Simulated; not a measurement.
**AlZnClF5, a cell with a point defect**

```xyz
8
Lattice="-0.0016 0.0045 3.8195 4.1197 -3.4646 1.9041 4.0420 3.3705 -1.9075" Properties=species:S:1:pos:R:3 pbc="T T T"
Zn    4.1358    3.2451    1.9044
Al    4.0940   -0.1635    0.1186
F     6.0334   -0.0194    0.1056
F     2.1337   -0.0567    0.0250
F     4.0566    0.0388    1.8486
F     4.0999   -1.9839    3.8406
F     3.9398    1.9480   -0.0514
Cl    2.1576    1.1501    1.8335
```

Level: r2SCAN, no spin polarisation; 500 eV; 5×4×4 (shifted by 0.5, 0.5, 0.5 steps) mesh; fermi-dirac occupations (width 0.0871 eV); the program, fixed geometry. The cell carries a charge of +1 e on a uniform background.

- Charges: Bader charges in e: Al +2.66, Zn +1.60, Cl +0.39, F -0.78 to -0.67. In the mean Al gives up most and F takes most.
- Forces: The largest is on Al2: 2.09 eV/Å, components (0.79, 1.25, -1.48). It makes 130° with the line to a nearest neighbour, F5 at 1.74 Å.
- Electronic structure: Counting bands on this mesh leaves a gap of 0.11 eV, but it is narrow, so a finer mesh and a narrower smearing would have to settle it.

Origin: a cell with a point defect, so it need not be a known compound. Caveats: many states at the Fermi level without spin polarisation, so a magnetic state may lie lower; the k mesh is coarse if the cell is a metal; atoms or cell far from equilibrium; charged cell with a uniform background; the gap is not wide against the smearing.

Time and hardware: the run behind this (8 atoms in its input) took 1.8 min of wall time on 2 threads (processor not recorded). The program was a development build.
